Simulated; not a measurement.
**Relaxing NaTl**

Method: DFT r2SCAN, scalar-relativistic, plane waves, PAW. Cutoff 500 eV, Γ-centred k mesh, Gaussian smearing, no spin polarisation in the final step.

A relaxed cell is given with its space group left out.

```
CELL_PARAMETERS angstrom
3.52518 0.00000 0.00000
-1.76259 3.05290 0.00000
0.00000 0.00000 10.59089
ATOMIC_POSITIONS crystal
Na 0.00000 0.00000 0.00000
Na 0.00000 0.00000 0.50000
Tl 0.33333 0.66667 0.25000
Tl 0.66667 0.33333 0.75000
```

Energies over the elements count from the elements' standard structures at the same level, with no empirical corrections.

Question: What space group does it have?

Answer: P6_3/mmc (No. 194). Conventional cell: a = 3.525 Å, c = 10.591 Å. Na is coordinated by 6 Tl at 3.34 Å and 6 Na at 3.53 Å; Tl is coordinated by 6 Na at 3.34 Å and 6 Tl at 3.53 Å.

Question: What is its formation energy per atom?

Answer: -0.09 eV/atom.

Question: Is it a metal?

Answer: Yes, bands cross the Fermi level on the 18×18×6 mesh.

The final run used a 18×18×6 mesh on its 4-atom cell and 0.10 eV smearing. The k mesh leaves about 4 meV/atom of noise in metals. Spin–orbit coupling is left out. The cell came from a trial start, so NaTl may not exist in this structure.

Cost: 3 runs of about 7.7 core-minutes in all, on Intel Xeon 6975P-C (Granite Rapids) (shared hosts).